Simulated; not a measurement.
# TiS2: rattling a relaxed structure

The cell was found from a structure generator's guess, not taken from experiment.

Method: DFT PBE, scalar-relativistic, plane waves, PAW. Settings: cutoff 420 eV, Γ-centred mesh 18×18×18 on the computed 3-atom cell, Gaussian smearing of 0.10 eV; no spin polarisation.

The cell below (3 atoms, space group R-3m (No. 166)) is relaxed within its symmetry.

```yaml
crystal:
  lattice:
    - [1.70804, 0.98613, 7.03883]
    - [-1.70804, 0.98613, 7.03883]
    - [0.00000, -1.97227, 7.03883]
  atoms:
    - { symbol: Ti, position: [0.50000, 0.50000, 0.50000] }
    - { symbol: S, position: [0.09951, 0.09951, 0.09951] }
    - { symbol: S, position: [0.90049, 0.90049, 0.90049] }
```

For the test a repeat of it with 6 atoms (edges 3.42, 5.92, 7.31 Å) was strained at random (σ = 1.5 % a component), the atoms were moved at random (σ = 0.05 Å), and all was relaxed again on a coarse 6×4×6 mesh (in the run’s order of axes) with 0.20 eV smearing, with no symmetry imposed.

Weakly bound directions are ill-defined at this level, which has no dispersion term.

Question: What happens?

Answer: It returns, within 1 meV/atom of the unmoved cell on that mesh and with the same symmetry when read at 0.1 Å (P-1 at 0.01 Å, so small strains and shifts remain). So it is stable against the distortions that fit this cell and that this random move excites. Modes that don't fit the cell aren't tested.

Wall-clock times, where recorded: PBE single point (6 atoms), 5.3 s; PBE cell relaxation (2 runs, 3 to 6 atoms), 85 s to 2.6 min each. They ran on one thread of Intel Xeon 6975P-C (Granite Rapids). Launch command: `dft run input.yaml --threads 1 --pin off --max-ram 2560MiB --backend cpu --events-out ev --progress --plain --runs-dir out`. Each time covers all that its run computed. The hosts were shared, so the times are rough. The program was a development build.
